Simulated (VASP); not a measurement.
# Zr2N in VASP: notebook

Runs on Zr2N. Level: PBE+D3(BJ). Tasks: single point.

All numbers are computed with VASP 6.6.1; they aren't measurements. Logs are shortened: lines on timing, memory, paths and dates and some standing lists are left out, and cuts for length are marked.

## 1. Starting point

The cell holds a slab with vacuum, 6 atoms: a = 3.217 Å, b = 3.217 Å, c = 22.491 Å, α = 90.00°, β = 90.00°, γ = 120.00°.

The cell was built by a generator and needn't be a form met in nature.

## 2. Single point, PBE+D3(BJ)

INCAR reads:

```
SYSTEM = Zr2N
PREC = Accurate
ENCUT = 520
EDIFF = 1E-6
ISMEAR = 0
SIGMA = 0.1
LREAL = .False.
LASPH = .True.
NELM = 100
ALGO = Fast
ISIF = 2
LWAVE = .False.
LCHARG = .False.
LDIPOL = .True.
IDIPOL = 3
DIPOL = 0.5 0.5 0.404
GGA = PE
IVDW = 12
NBANDS = 38
```

KPOINTS reads:

```
Automatic mesh
0
Gamma
  12 12 1
  0 0 0
```

POSCAR reads:

```
Zr2N
1.0
    3.2174033418      0.0000000000      0.0000000000
   -1.6087016709      2.7863530283      0.0000000000
    0.0000000000      0.0000000000     22.4910054321
Zr N
4 2
Direct
    0.3333333333      0.6666666667      0.3110355710
    0.6666666667      0.3333333333      0.2000799837
    1.0000000000      1.0000000000      0.6087324763
    0.6666666667      1.3333333333      0.4977768891
    0.0000000000      0.0000000000      0.2555577773
    1.3333333333      1.6666666667      0.5532546827
```

Potentials or basis: VASP PAW PBE potentials, release 64 (Zr_sv, N).

Started as:

```sh
cat potpaw_PBE.64/Zr_sv/POTCAR potpaw_PBE.64/N/POTCAR > POTCAR
mpirun -np 1 vasp_std > vasp.out
```

OUTCAR:

```text
SYSTEM = Zr2N
   PREC = Accurate
   ENCUT = 520
   EDIFF = 1E-6
   ISMEAR = 0
   LREAL = .False.
   LASPH = .True.
   NELM = 100
   ISIF = 2
   GGA = PE
   IVDW = 12
 IVDW          = 12

 ion  position               nearest neighbor table
   1  0.333  0.667  0.311-   5 2.24   5 2.24   5 2.24   2 3.11   2 3.11   2 3.11
   2  0.667  0.333  0.200-   5 2.24   5 2.24   5 2.24   1 3.11   1 3.11   1 3.11
   3  0.000  0.000  0.609-   6 2.24   6 2.24   6 2.24   4 3.11   4 3.11   4 3.11
   4  0.667  0.333  0.498-   6 2.24   6 2.24   6 2.24   3 3.11   3 3.11   3 3.11
   5  0.000  0.000  0.256-   2 2.24   2 2.24   2 2.24   1 2.24   1 2.24   1 2.24
   6  0.333  0.667  0.553-   3 2.24   4 2.24   4 2.24   3 2.24   3 2.24   4 2.24

  LATTYP: Found a hexagonal cell.
 ALAT       =     3.2174033418
 C/A-ratio  =     6.9904214805

  Lattice vectors:

 A1 = (   3.2174033418,   0.0000000000,   0.0000000000)
 A2 = (  -1.6087016709,   2.7863530283,   0.0000000000)
 A3 = (   0.0000000000,   0.0000000000,  22.4910054321)

Analysis of symmetry for initial positions (statically):
=====================================================================
 Subroutine PRICEL returns:
 Original cell was already a primitive cell.

 Routine SETGRP: Setting up the symmetry group for a
 hexagonal supercell.

 Subroutine GETGRP returns: Found  6 space group operations
 (whereof  6 operations were pure point group operations)
 out of a pool of 24 trial point group operations.

The static configuration has the point symmetry C_3v.

Analysis of symmetry for dynamics (positions and initial velocities):
=====================================================================
 Subroutine PRICEL returns:
 Original cell was already a primitive cell.

 Routine SETGRP: Setting up the symmetry group for a
 hexagonal supercell.

 Subroutine GETGRP returns: Found  6 space group operations
 (whereof  6 operations were pure point group operations)
 out of a pool of 24 trial point group operations.

The dynamic configuration has the point symmetry C_3v.

 Subroutine INISYM returns: Found  6 space group operations
 (whereof  6 operations are pure point group operations),
 and found     1 'primitive' translations

----------------------------------------------------------------------------------------

                                     Primitive cell

  volume of cell :     201.6279

  direct lattice vectors                    reciprocal lattice vectors
     3.217403342  0.000000000  0.000000000     0.310809648  0.179446034  0.000000000
    -1.608701671  2.786353028  0.000000000     0.000000000  0.358892068  0.000000000
     0.000000000  0.000000000 22.491005432     0.000000000  0.000000000  0.044462219

  length of vectors
     3.217403342  3.217403342 22.491005432     0.358892068  0.358892068  0.044462219

  position of ions in fractional coordinates (direct lattice)
     0.333333333  0.666666667  0.311035571
     0.666666667  0.333333333  0.200079984
     0.000000000  0.000000000  0.608732476
     0.666666667  0.333333333  0.497776889
     0.000000000  0.000000000  0.255557777
     0.333333333  0.666666667  0.553254683

  ion indices of the primitive-cell ions
   primitive index   ion index
                 1           1
                 2           2
                 3           3
                 4           4
                 5           5
                 6           6

----------------------------------------------------------------------------------------

 KPOINTS: Automatic mesh

Automatic generation of k-mesh.
 Grid dimensions read from file:
 generate k-points for:   12   12    1

 Generating k-lattice:

  Cartesian coordinates                     Fractional coordinates (reciprocal lattice)
     0.025900804  0.014953836  0.000000000     0.083333333  0.000000000  0.000000000
     0.000000000  0.029907672  0.000000000     0.000000000  0.083333333  0.000000000
     0.000000000  0.000000000  0.044462219     0.000000000  0.000000000  1.000000000

  Length of vectors
     0.029907672  0.029907672  0.044462219

  Shift w.r.t. Gamma in fractional coordinates (k-lattice)
     0.000000000  0.000000000  0.000000000

 Subroutine IBZKPT returns following result:
 ===========================================

 Found     19 irreducible k-points:

 Following reciprocal coordinates:
            Coordinates               Weight
  0.000000  0.000000  0.000000      1.000000
  0.083333 -0.000000  0.000000      6.000000
  0.166667 -0.000000  0.000000      6.000000
  0.250000 -0.000000  0.000000      6.000000
  0.333333  0.000000  0.000000      6.000000
  0.416667  0.000000  0.000000      6.000000
[... 11 lines left out ...]
  0.333333  0.250000  0.000000     12.000000
  0.333333  0.333333  0.000000      2.000000
   k-points           NKPTS =     19   k-points in BZ     NKDIM =     19   number of bands    NBANDS=     38
   number of dos      NEDOS =    301   number of ions     NIONS =      6
   total plane-waves  NPLWV =  96768
   dimension x,y,z NGX =    24 NGY =   24 NGZ =  168
   dimension x,y,z NGXF=    48 NGYF=   48 NGZF=  336
   ions per type =               4   2
   NGX,Y,Z   is equivalent  to a cutoff of  12.40, 12.40, 12.42 a.u.
   NGXF,Y,Z  is equivalent  to a cutoff of  24.80, 24.80, 24.84 a.u.
 SYSTEM =  Zr2N
   PREC   = accura    normal or accurate (medium, high low for compatibility)
   ISTART =      0    job   : 0-new  1-cont  2-samecut
   ICHARG =      2    charge: 1-file 2-atom 10-const
   ISPIN  =      1    spin polarized calculation?
   LNONCOLLINEAR =      F non collinear calculations
   LSORBIT =      F    spin-orbit coupling
   LASPH  =      T    aspherical Exc in radial PAW
   ENCUT  =  520.0 eV  38.22 Ry    6.18 a.u.   5.98  5.98 41.82*2*pi/ulx,y,z
   NELM   =    100;   NELMIN=  2; NELMDL= -5     # of ELM steps
   EDIFF  = 0.1E-05   stopping-criterion for ELM
[... 8 lines left out ...]
   TEBEG  =    0.0;   TEEND  =   0.0 temperature during run
   PSTRESS=    0.0 pullay stress
   NELECT =      58.0000    total number of electrons
   NUPDOWN=      -1.0000    fix difference up-down
   EMIN   =  10.00;   EMAX   =-10.00  energy-range for DOS
   EFERMI =   0.00;   METHOD = LEGACY
   ISMEAR =     0;   SIGMA  =   0.10  broadening in eV -4-tet -1-fermi 0-gaus
   EFERMI_NEDOS =   21; number of points for ismear=-14 and -15
   IALGO  =     68    algorithm
   IMIX   =      4    mixing-type and parameters
     AMIX     =   0.40;   BMIX     =  1.00
     AMIX_MAG =   1.60;   BMIX_MAG =  1.00
  volume/ion in A,a.u.               =      33.60       226.78
  Fermi-wavevector in a.u.,A,eV,Ry     =   1.080689  2.042206 15.890085  1.167888
  Thomas-Fermi vector in A             =   2.216686
   LORBIT       =      0    0 simple, 1 ext, 2 COOP (PROOUT), +10 PAW based schemes
   GGA     = PE    functional components
   LHFCALC =     F    Hartree Fock is set to
   AEXX    =    0.0000 exact exchange contribution
   IVDW    =    12    specifies the selected vdW correction
   LEPSILON=     F    determine dielectric tensor
   LRPA    =     F    only Hartree local field effects (RPA)
 non-spin polarized calculation
 RMM-DIIS sequential band-by-band and
 Gauss-broadening in eV      SIGMA  =   0.10
  energy-cutoff  :      520.00
  volume of cell :      201.63
 maximum number of plane-waves:      5476
 NGX is ok and might be reduce to    24
   NGX = 11   NGY = 11   NGZ = 83

 dipolmoment           0.000000      0.000000     -0.000166 electrons x Angstroem

 number of electron      58.0000005 magnetization

 dipolmoment           0.000000      0.000000      0.000519 electrons x Angstroem

 Free energy of the ion-electron system (eV)
  ---------------------------------------------------
  ext. energy  EPLUGINS =         0.00000000
  ---------------------------------------------------
  free energy    TOTEN  =       -54.49719775 eV

  energy without entropy =      -54.45396035  energy(sigma->0) =      -54.47557905

 E-fermi :   2.6987     XC(G=0):  -6.7204

 val. band max:        2.6831577741   @ k =   0.2500   0.1667   0.0000
 cond. band min:       2.7255612201   @ k =   0.1667   0.1667   0.0000
 fundamental gap:      0.0424034460
 Fermi energy:         2.6987211186

 k-point     1 :       0.0000    0.0000    0.0000
  band No.  band energies     occupation
      1     -46.5196      2.00000
      2     -46.5158      2.00000
      3     -46.3995      2.00000
      4     -46.3932      2.00000
      5     -25.1445      2.00000
      6     -25.1387      2.00000
[... 30 lines left out ...]
     37       4.9721      0.00000
     38       4.9842      0.00000

 k-point     2 :       0.0833   -0.0000    0.0000
  band No.  band energies     occupation
      1     -46.5115      2.00000
      2     -46.5078      2.00000
      3     -46.3948      2.00000
      4     -46.3885      2.00000
      5     -25.1294      2.00000
      6     -25.1237      2.00000
[... 30 lines left out ...]
     37       4.8524      0.00000
     38       5.1081      0.00000

 k-point     3 :       0.1667   -0.0000    0.0000
  band No.  band energies     occupation
      1     -46.4891      2.00000
      2     -46.4854      2.00000
      3     -46.3822      2.00000
      4     -46.3757      2.00000
      5     -25.0905      2.00000
      6     -25.0855      2.00000
[... 30 lines left out ...]
     37       4.8497      0.00000
[... 576 lines left out ...]
 k-point    18 :       0.3333    0.2500    0.0000
  band No.  band energies     occupation
      1     -46.3724      2.00000
      2     -46.3712      2.00000
      3     -46.3354      2.00000
      4     -46.3265      2.00000
      5     -25.0102      2.00000
      6     -25.0047      2.00000
[... 30 lines left out ...]
     37       5.9205      0.00000
     38       6.1756      0.00000

 k-point    19 :       0.3333    0.3333    0.0000
  band No.  band energies     occupation
      1     -46.3663      2.00000
      2     -46.3657      2.00000
      3     -46.3349      2.00000
      4     -46.3255      2.00000
      5     -24.9440      2.00000
      6     -24.9382      2.00000
[... 30 lines left out ...]
     37       6.0217      0.00000
     38       6.2466      0.00000

------------------------ aborting loop because EDIFF is reached ----------------------------------------

 vacuum level on the upper side and lower side of the slab       (xc-potential included)        -0.306        -0.297

 Edisp (eV)   -1.87605

 E8    (eV) :    -0.9190

  FORCE on cell =-STRESS in cart. coord.  units (eV):
  Direction    XX          YY          ZZ          XY          YZ          ZX
  --------------------------------------------------------------------------------------
  -------------------------------------------------------------------------------------
  Total       0.13828     0.13828    -3.82431    -0.00000     0.00000     0.00000
  in kB       1.09879     1.09879   -30.38880    -0.00000     0.00000     0.00000
  external pressure =       -9.40 kB  Pullay stress =        0.00 kB

 VOLUME and BASIS-vectors are now :
 -----------------------------------------------------------------------------
  energy-cutoff  :      520.00
  volume of cell :      201.63
      direct lattice vectors                 reciprocal lattice vectors
     3.217403342  0.000000000  0.000000000     0.310809648  0.179446034  0.000000000
    -1.608701671  2.786353028  0.000000000     0.000000000  0.358892068  0.000000000
     0.000000000  0.000000000 22.491005432     0.000000000  0.000000000  0.044462219

 POSITION                                       TOTAL-FORCE (eV/Angst)
 -----------------------------------------------------------------------------------
     -0.00000      1.85757      6.99550         0.000000      0.000000      1.078905
      1.60870      0.92878      4.50000        -0.000000     -0.000000     -0.112854
      0.00000      0.00000     13.69101        -0.000000      0.000000      0.063305
      1.60870      0.92878     11.19550         0.000000     -0.000000     -1.091702
      0.00000      0.00000      5.74775        -0.000000      0.000000      0.029096
     -0.00000      1.85757     12.44325        -0.000000      0.000000      0.033248
 -----------------------------------------------------------------------------------
    total drift:                               -0.000000      0.000000     -0.001789

  FREE ENERGIE OF THE ION-ELECTRON SYSTEM (eV)
  ---------------------------------------------------
  free  energy   TOTEN  =       -56.3732470283 eV

  energy  without entropy=      -56.3300096302  energy(sigma->0) =      -56.35162833

 vacuum level on the upper side and lower side of the slab         6.904         6.919
```

Run time: 5.7 min. Hardware: 1 thread of Intel Xeon Platinum 8488C (Sapphire Rapids), shared host; peak memory 0.36 GiB.

Results:

```yaml
Free_energy: -56.3732 eV
Largest_force: 1.092 eV/Å
Band_gap_on_the_k_mesh: none (metal or under the smearing width)
Dispersion_energy_per_atom: -0.313 eV
```

Forces on the atoms (eV/Å):
```
Zr   0.000  0.000  1.079
Zr   0.000  0.000 -0.113
Zr   0.000  0.000  0.063
Zr   0.000  0.000 -1.092
N    0.000  0.000  0.029
N    0.000  0.000  0.033
```

(Continued in part 2 of 2.)
